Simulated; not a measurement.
Level of theory: DFT PBE, scalar-relativistic, plane waves, PAW. Settings: cutoff 420 eV, Γ-centred meshes spaced at most about 0.3 Å⁻¹, and about 0.25 Å⁻¹ or finer for metals (2π included), Gaussian smearing. No spin polarisation.

Each guess is relaxed in cell and atoms at zero pressure, on a coarse mesh first where it starts far from rest and then on a converged one. The steps can't lower the symmetry of the start, but it can rise. Energies are static (0 K, no zero-point motion).

Two unrelaxed guesses for GeN:

A.

```
CELL_PARAMETERS angstrom
2.03456 -3.49517 0.00000
2.03456 3.49517 0.00000
0.00000 0.00000 5.45448
ATOMIC_POSITIONS crystal
Ge 0.62591 0.37409 0.75000
Ge 0.37409 0.62591 0.25000
Ge 0.34486 0.34486 0.50000
Ge 0.65514 0.65514 0.00000
N 0.44151 0.90565 0.84034
N 0.55849 0.09435 0.34034
N 0.90565 0.44151 0.15966
N 0.09435 0.55849 0.65966
```

B.

```
CELL_PARAMETERS angstrom
1.88094 -2.68956 0.00000
1.88094 2.68956 0.00000
0.00000 0.00000 2.68069
ATOMIC_POSITIONS crystal
Ge 0.00000 0.50000 0.50000
Ge 0.50000 0.00000 0.50000
N 0.74883 0.74883 0.00000
N 0.25117 0.25117 0.00000
```

**Question.** Which guess leads to the lower structure, and by how much?

**Answer.** A ends lower, by 46 meV/atom. A: C222_1 at 9.7 Å³/atom → Cmcm at 14.5 Å³/atom; B: Cmmm at 6.8 Å³/atom → Cmmm at 12.3 Å³/atom. Counting N atoms around Ge (those within 1.25 times the shortest such distance or 1.15 times the sum of covalent radii; the shortest distance is added where it is long for a bond; a slash parts the counts of unlike sites), the end of A has Ge 2/4 from 2.7 Å and the end of B has Ge 4 from 2.3 Å. The end of A holds N–N pairs (shortest 1.21 Å); the end of B holds Ge–Ge chains (shortest 2.57 Å) and N–N pairs (shortest 1.42 Å). End of A. Conventional cell: a = 3.724 Å, b = 9.290 Å, c = 6.720 Å. Ge on a site of symmetry m2m is surrounded by 2 N at 2.10 Å and 4 Ge at 2.82 Å; Ge on a site of symmetry 2/m is surrounded by 4 N at 2.68 Å and 4 Ge at 2.82 Å; N is surrounded by 1 N at 1.21 Å, 1 Ge at 2.10 Å, 1 N at 2.52 Å and 2 Ge at 2.68 Å. End of B. Conventional cell: a = 5.136 Å, b = 6.148 Å, c = 3.113 Å. Around Ge lie 4 N at 2.26 Å and 2 Ge at 2.57 Å; N is surrounded by 1 N at 1.42 Å and 4 Ge at 2.26 Å.

Ends held by symmetry can be saddle points. Neither end is the lowest form computed: that has space group Pnnm (No. 58) and lies 0.55 eV/atom below the better end. Even the lowest of the cells shown lies +0.62 eV/atom against the elements. Weakly bound directions are ill-defined at this level, which has no dispersion term (Cmcm), and this can change margins and order among such cells. Some structure types and database cells were kept out of the candidates from the start, so a known form may be missing.
